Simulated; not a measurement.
**B3W: from a trial structure to a relaxed crystal**

Computed with DFT PBE, scalar-relativistic, plane waves, PAW. Cutoff 420 eV, Γ-centred k mesh, Gaussian smearing, no spin polarisation in the final step.

A relaxed cell is given with its space group left out.

```yaml
crystal:
  lattice:
    - [3.72223, 0.00000, 0.00000]
    - [-1.86112, 3.22355, 0.00000]
    - [0.00000, 0.00000, 2.87086]
  atoms:
    - { symbol: B, position: [0.50000, 0.50000, 0.50000] }
    - { symbol: B, position: [0.00000, 0.50000, 0.50000] }
    - { symbol: B, position: [0.50000, 0.00000, 0.50000] }
    - { symbol: W, position: [0.00000, 0.00000, 0.00000] }
```

The zero of energy is the elements' standard structures at the same level; no fitted shifts are applied.

Task: What space group does it have?

Result: P6/mmm (No. 191). Conventional cell: a = 3.722 Å, c = 2.871 Å. B has 4 B at 1.86 Å; W is coordinated by 12 B at 2.35 Å and 2 W at 2.87 Å.

Task: How far does it lie from the elements in energy?

Result: 0.24 eV/atom.

Task: Is it a metal?

Result: Yes, bands cross the Fermi level on the 12×12×16 mesh.

The final run used a 12×12×16 mesh on its 4-atom cell and 0.10 eV smearing. For metals, differences of a few meV/atom aren't resolved. Spin–orbit coupling is left out. The cell came from a trial start, so B3W may not exist in this structure.

Cost: 3 runs of about 1.3 core-minutes in all, on Arm Neoverse V2 (shared hosts).